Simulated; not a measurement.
All numbers below come from DFT PBE, scalar-relativistic, plane waves, PAW. Settings: cutoff 420 eV, Γ-centred meshes spaced at most about 0.3 Å⁻¹, and about 0.25 Å⁻¹ or finer for metals (2π included), Gaussian smearing. No spin polarisation in the final relaxations.

Each of these unrelaxed guesses is relaxed in cell and atoms within its symmetry. A guess keeps its type if space group and coordination stay and the shape of the cell changes little (axis ratios within about 15 %, angles within 6°); the volume may change.

1. CoW3 (collinear spin from parallel moments)

```cif
data_structure
_symmetry_space_group_name_H-M 'P4/mmm'
_symmetry_Int_Tables_number 123
_cell_length_a 2.8054
_cell_length_b 2.8054
_cell_length_c 7.9348
_cell_angle_alpha 90.000
_cell_angle_beta 90.000
_cell_angle_gamma 90.000
_cell_volume 62.45
loop_
_atom_site_label
_atom_site_type_symbol
_atom_site_symmetry_multiplicity
_atom_site_Wyckoff_symbol
_atom_site_fract_x
_atom_site_fract_y
_atom_site_fract_z
_atom_site_occupancy
Co1 Co 1 c 0.50000 0.50000 0.00000 1
W1 W 2 g 0.00000 0.00000 0.75000 1
W2 W 1 d 0.50000 0.50000 0.50000 1
```

2. Mg3Si2N

```cif
data_structure
_symmetry_space_group_name_H-M 'P4/mmm'
_symmetry_Int_Tables_number 123
_cell_length_a 3.1580
_cell_length_b 3.1580
_cell_length_c 10.5565
_cell_angle_alpha 90.000
_cell_angle_beta 90.000
_cell_angle_gamma 90.000
_cell_volume 105.28
loop_
_atom_site_label
_atom_site_type_symbol
_atom_site_symmetry_multiplicity
_atom_site_Wyckoff_symbol
_atom_site_fract_x
_atom_site_fract_y
_atom_site_fract_z
_atom_site_occupancy
Mg1 Mg 1 a 0.00000 0.00000 0.00000 1
Mg2 Mg 2 g 0.00000 0.00000 0.71455 1
Si1 Si 2 h 0.50000 0.50000 0.84736 1
N1 N 1 d 0.50000 0.50000 0.50000 1
```

3. Mg3Si2N

```cif
data_structure
_symmetry_space_group_name_H-M 'P-4m2'
_symmetry_Int_Tables_number 115
_cell_length_a 3.3866
_cell_length_b 3.3866
_cell_length_c 7.4222
_cell_angle_alpha 90.000
_cell_angle_beta 90.000
_cell_angle_gamma 90.000
_cell_volume 85.13
loop_
_atom_site_label
_atom_site_type_symbol
_atom_site_symmetry_multiplicity
_atom_site_Wyckoff_symbol
_atom_site_fract_x
_atom_site_fract_y
_atom_site_fract_z
_atom_site_occupancy
Mg1 Mg 1 b 0.50000 0.50000 0.00000 1
Mg2 Mg 2 g 0.00000 0.50000 0.38200 1
Si1 Si 2 g 0.00000 0.50000 0.73400 1
N1 N 1 a 0.00000 0.00000 0.00000 1
```

4. PdWSe4

```cif
data_structure
_symmetry_space_group_name_H-M 'P-6m2'
_symmetry_Int_Tables_number 187
_cell_length_a 5.9157
_cell_length_b 5.9157
_cell_length_c 4.8869
_cell_angle_alpha 90.000
_cell_angle_beta 90.000
_cell_angle_gamma 120.000
_cell_volume 148.11
loop_
_atom_site_label
_atom_site_type_symbol
_atom_site_symmetry_multiplicity
_atom_site_Wyckoff_symbol
_atom_site_fract_x
_atom_site_fract_y
_atom_site_fract_z
_atom_site_occupancy
Pd1 Pd 1 a 0.00000 0.00000 0.00000 1
W1 W 1 e 0.66667 0.33333 0.00000 1
Se1 Se 1 c 0.33333 0.66667 0.00000 1
Se2 Se 3 k 0.16599 0.33199 0.50000 1
```

**Question.** Which keep their type?

**Answer.** Guess 1 keeps its type.

```tsv
guess	kept	start group	end group	V start (Å³/atom)	V end	b/a and c/a, end over start	nearest neighbours start	nearest neighbours end
1	yes	P4/mmm	P4/mmm	15.6	14.8	1.00, 1.08	Co 12, W 12	Co 12, W 12
2	no	P4/mmm	P4/mmm	17.5	14.7	1.00, 1.18	Mg 5/14, N 12, Si 8	Mg 5/12, N 8, Si 12
3	no	P-4m2	P-4m2	14.2	16.3	1.00, 1.63	Mg 5/8, N 8, Si 9	Mg 4/12, N 4, Si 12
4	no	P-6m2	P-6m2	24.7	25.2	1.00, 1.79	Pd 12, Se 8/12, W 18	Pd 6, Se 4/6, W 6
```

Neighbours count within 15 % of an atom's shortest distance; end groups are read at 0.02 Å (0.05 Å in metals).

No dispersion correction is applied, so the spacing and binding between layers, chains or molecules are poorly described (PdWSe4 P-6m2). Spin–orbit coupling, which can matter for W, is left out. A magnetic state wasn't ruled out in cells without spin, among them Mg3Si2N P4/mmm. Trial moments died out on the coarse mesh in CoW3 P4/mmm; another magnetic start might hold. Cells relaxed within their symmetry can be saddle points.

In counts of neighbours, a slash parts the counts of unlike sites.

Wall times, where recorded: PBE single point (4 atoms), 25 s; PBE cell relaxation (4 runs, 4 to 6 atoms), 2 to 6.4 min each. They ran on one thread of Intel Xeon at 2.5 GHz (Skylake/Cascade Lake). Launch command: `dft run input.yaml --threads 1 --pin off --max-ram 2560MiB --backend cpu --events-out ev --progress --plain --runs-dir out`. Each time covers all that its run computed. The hosts were shared, so the times are rough. The program was a development build.
